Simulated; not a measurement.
Theory: DFT PBE, scalar-relativistic, plane waves, PAW. All cells share a 420 eV cutoff and Γ-centred k meshes spaced at most about 0.3 Å⁻¹ (about 0.25 or finer for metals, 2π included). No spin polarisation.

Temperature and zero-point effects are left out.

Two forms of Li₂TaO₂ were relaxed alike.

A.

```
CELL_PARAMETERS angstrom
3.91929 0.00000 0.00000
-1.95964 3.39420 0.00000
0.00000 0.00000 3.66050
ATOMIC_POSITIONS crystal
Li 0.33333 0.66667 0.50000
Li 0.66667 0.33333 0.50000
Ta 0.00000 0.00000 0.00000
O 0.33333 0.66667 0.00000
O 0.66667 0.33333 0.00000
```

B.

```
CELL_PARAMETERS angstrom
2.90969 0.00000 0.00000
0.00000 2.90969 0.00000
0.00000 0.00000 5.10471
ATOMIC_POSITIONS crystal
Li 0.00000 0.50000 0.50000
Li 0.50000 0.00000 0.50000
Ta 0.00000 0.00000 0.00000
O 0.50000 0.50000 0.23022
O 0.50000 0.50000 0.76978
```

Problem. Which would you expect to be lower, and how large is the difference?

Solution. A is lower, by 14 meV/atom. A has space group P6/mmm (No. 191), 9.7 Å³/atom and no gap on its mesh; B has space group P4/mmm (No. 123), 8.6 Å³/atom and no gap. Counting O atoms around Li and Ta (those within 1.25 times the shortest such distance or 1.15 times the sum of covalent radii), A has Li 2, Ta 6 and B has Li 4, Ta 8. The lower one is the more open, so pressure narrows the difference. In A, around Li lie 2 O at 1.83 Å, 3 Li at 2.26 Å, 6 O at 2.91 Å and 6 Ta at 2.91 Å; Ta has 6 O at 2.26 Å and 12 Li at 2.91 Å; O is surrounded by 2 Li at 1.83 Å, 3 O at 2.26 Å and 3 Ta at 2.26 Å. In B, Li is surrounded by 4 O at 2.00 Å, 4 Li at 2.06 Å, 4 Li at 2.91 Å and 4 Ta at 2.94 Å; Ta is surrounded by 8 O at 2.37 Å, 4 Ta at 2.91 Å and 8 Li at 2.94 Å; around O lie 4 Li at 2.00 Å, 1 O at 2.35 Å and 4 Ta at 2.37 Å. Both come from invented guesses. The lowest form computed isn't among them: it has space group P-3m1 (No. 164), 11.7 Å³/atom and lies 0.51 eV/atom below the best shown.

The k mesh leaves some 4 meV/atom of noise in the energy of each metallic cell. Spin–orbit coupling, which can matter for Ta, is left out. In P6/mmm, P4/mmm an odd number of electrons in the primitive cell allows no gap without spin; a larger cell or a magnetic state could open one. A magnetic state wasn't ruled out in cells without spin, among them P6/mmm, P4/mmm. Cells relaxed within their symmetry can be saddle points. Some candidate types were left out of the draw beforehand, so a known form may be missing.

The 14 meV/atom preference for A is a near-cancellation between two strained structures, not evidence of a favoured bonding pattern. A has fewer but shorter Ta–O and Li–O contacts, while B offsets its longer ones with more neighbours and with Ta–Ta distances of 2.91 Å, close to those in the metal. Formal charges leave Ta(II) with a d³ configuration, so metal–metal bonding through the remaining 5d electrons probably helps the denser form.

Both structures pay for their compactness. Their shortest O–O separations, 2.26 and 2.35 Å, are far too long for peroxide bonds yet well inside the usual contact between oxide ions, and the Li ions are also crowded together. The resulting repulsion probably accounts for much of the 0.51 eV/atom penalty relative to the roomier P-3m1 form. The A–B order therefore says little about the structure the compound would adopt. Whether even the best form would survive disproportionation into tantalum metal and Ta(V) oxides remains untested.
